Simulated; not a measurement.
The calculation used DFT PBE, scalar-relativistic, plane waves, PAW. Settings: cutoff 420 eV, Γ-centred meshes spaced at most about 0.3 Å⁻¹ (2π included), Gaussian smearing. No spin polarisation.

Each guess is relaxed in cell and atoms at zero pressure, on a coarse mesh first where it starts far from rest and then on a converged one. The steps can't lower the symmetry of the start, but it can rise. Energies are static (0 K, no zero-point motion).

Two unrelaxed guesses for SnPb₂O₃:

A.

```cif
data_structure
_symmetry_space_group_name_H-M 'P4mm'
_symmetry_Int_Tables_number 99
_cell_length_a 3.9025
_cell_length_b 3.9025
_cell_length_c 15.3967
_cell_angle_alpha 90.000
_cell_angle_beta 90.000
_cell_angle_gamma 90.000
_cell_volume 234.49
loop_
_atom_site_label
_atom_site_type_symbol
_atom_site_symmetry_multiplicity
_atom_site_Wyckoff_symbol
_atom_site_fract_x
_atom_site_fract_y
_atom_site_fract_z
_atom_site_occupancy
Sn1 Sn 1 b 0.50000 0.50000 0.07532 1
Sn2 Sn 1 b 0.50000 0.50000 0.40866 1
Pb1 Pb 1 b 0.50000 0.50000 0.74199 1
Pb2 Pb 1 a 0.00000 0.00000 0.25801 1
Pb3 Pb 1 a 0.00000 0.00000 0.59134 1
Pb4 Pb 1 a 0.00000 0.00000 0.92468 1
O1 O 2 c 0.50000 0.00000 0.00000 1
O2 O 2 c 0.50000 0.00000 0.33333 1
O3 O 2 c 0.50000 0.00000 0.66667 1
```

B.

```cif
data_structure
_symmetry_space_group_name_H-M 'P4/nmm:1'
_symmetry_Int_Tables_number 129
_cell_length_a 3.9461
_cell_length_b 3.9461
_cell_length_c 15.0581
_cell_angle_alpha 90.000
_cell_angle_beta 90.000
_cell_angle_gamma 90.000
_cell_volume 234.49
loop_
_atom_site_label
_atom_site_type_symbol
_atom_site_symmetry_multiplicity
_atom_site_Wyckoff_symbol
_atom_site_fract_x
_atom_site_fract_y
_atom_site_fract_z
_atom_site_occupancy
Sn1 Sn 2 c 0.00000 0.50000 0.74617 1
Pb1 Pb 2 c 0.00000 0.50000 0.07950 1
Pb2 Pb 2 c 0.00000 0.50000 0.41283 1
O1 O 4 f 0.00000 0.00000 0.66667 1
O2 O 2 a 0.00000 0.00000 0.00000 1
```

Question: Which guess leads to the lower structure, and by how much?

Answer: A ends lower, by 9 meV/atom. A: P4mm at 19.5 Å³/atom → P4mm at 21.3 Å³/atom; B: P4/nmm at 19.5 Å³/atom → P4/nmm at 21.7 Å³/atom. Counting O atoms around Pb and Sn (those within 1.25 times the shortest such distance or 1.15 times the sum of covalent radii), the end of A and the end of B both have Sn 4, Pb 4. End of A. Conventional cell: a = 3.984 Å, c = 16.131 Å. Sn on its first site has 4 O at 2.26 Å; Pb on its first site has 4 O at 2.32 Å; O on its first site has 2 Sn at 2.26 Å, 2 Pb at 2.36 Å and 4 O at 2.82 Å; 6 more sites not described. End of B. Conventional cell: a = 3.987 Å, c = 16.408 Å. Around Sn lie 4 O at 2.28 Å; around Pb on its first site lie 4 O at 2.33 Å; O on a site of symmetry 2mm has 2 Sn at 2.28 Å, 2 Pb at 2.34 Å and 4 O at 2.82 Å; 2 more sites not described.

Cells without such a test can be saddle points. Shaken at random and relaxed again, the end of B came back. Weakly bound directions are ill-defined at this level, which has no dispersion term (P4mm, P4/nmm), and this can change margins and order among such cells. Spin–orbit coupling, which can matter for Pb, is left out.
